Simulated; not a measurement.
Elements on the sites of an ideal zinc blende lattice, at a guessed lattice constant:

```yaml
crystal:
  lattice:
    - [-5.91207, 5.91207, 0.00000]
    - [-5.91207, 0.00000, 5.91207]
    - [0.00000, 5.91207, 5.91207]
  atoms:
    - { symbol: Al, position: [0.00000, 0.00000, 0.50000] }
    - { symbol: Al, position: [0.50000, 0.00000, 0.50000] }
    - { symbol: Al, position: [0.00000, 0.50000, 0.50000] }
    - { symbol: Al, position: [0.50000, 0.50000, 0.50000] }
    - { symbol: P, position: [0.87500, 0.87500, 0.37500] }
    - { symbol: P, position: [0.87500, 0.87500, 0.87500] }
    - { symbol: P, position: [0.37500, 0.37500, 0.37500] }
    - { symbol: P, position: [0.87500, 0.37500, 0.87500] }
    - { symbol: Sb, position: [0.37500, 0.87500, 0.37500] }
    - { symbol: Sb, position: [0.87500, 0.37500, 0.37500] }
    - { symbol: Sb, position: [0.37500, 0.87500, 0.87500] }
    - { symbol: Sb, position: [0.37500, 0.37500, 0.87500] }
    - { symbol: Tl, position: [0.00000, 0.00000, 0.00000] }
    - { symbol: Tl, position: [0.50000, 0.00000, 0.00000] }
    - { symbol: Tl, position: [0.00000, 0.50000, 0.00000] }
    - { symbol: Tl, position: [0.50000, 0.50000, 0.00000] }
```

Cell and atoms were relaxed without symmetry on coarser meshes and computed once more. Level of theory: DFT PBE, scalar-relativistic, plane waves, PAW.

Cutoff 420 eV; k points 5×5×5 on the computed 16-atom cell (Γ-centred); Gaussian smearing, width 0.10 eV; no spin polarisation.

The relaxation ran on 2×2×2 (shifted) and then 3×3×3 k points with a smearing of 0.1 eV, from sites shaken by 0.02 Å.

Problem. What does the relaxation give?

Solution. A volume of 28.44 Å³/atom and no gap on the mesh. It lies 0.03 eV/atom below the elements' standard states (static lattices, no corrections for gases). The atoms leave their sites by 0.64 Å (root mean square) and 1.55 Å at most, and the cell stretches by up to 3.2 % at fixed volume, so the lattice hasn't survived.

```yaml
crystal:
  lattice:
    - [-6.04598, 6.04291, -0.02241]
    - [-5.98698, 0.03576, 5.97529]
    - [0.18649, 6.21363, 6.20116]
  atoms:
    - { symbol: Al, position: [0.94181, 0.01475, 0.48377] }
    - { symbol: Al, position: [0.49648, 0.02596, 0.50689] }
    - { symbol: Al, position: [0.98042, 0.51858, 0.50574] }
    - { symbol: Al, position: [0.47295, 0.47928, 0.50194] }
    - { symbol: P, position: [0.84512, 0.88080, 0.37272] }
    - { symbol: P, position: [0.99613, 0.86710, 0.77323] }
    - { symbol: P, position: [0.33675, 0.37624, 0.40003] }
    - { symbol: P, position: [0.83467, 0.42137, 0.83093] }
    - { symbol: Sb, position: [0.30849, 0.85339, 0.48574] }
    - { symbol: Sb, position: [0.85409, 0.39804, 0.35653] }
    - { symbol: Sb, position: [0.42133, 0.92795, 0.86921] }
    - { symbol: Sb, position: [0.41946, 0.28043, 0.85979] }
    - { symbol: Tl, position: [0.00798, 0.04435, 0.96897] }
    - { symbol: Tl, position: [0.64595, 0.87893, 0.10791] }
    - { symbol: Tl, position: [0.01446, 0.49498, 0.94590] }
    - { symbol: Tl, position: [0.43793, 0.51641, 0.01849] }
```

The final mesh leaves forces up to 0.17 eV/Å and stresses up to 0.3 GPa: the relaxation ran on a coarser mesh, so the cell's shape, its bonds and its energy belong partly to that mesh.

Spin-orbit coupling is left out, which matters for the bands of heavy elements.

Cost: 2 runs of about 6.7 core-minutes in all (earlier runs that led there not counted), on Intel Xeon 6975P-C (Granite Rapids) (shared hosts).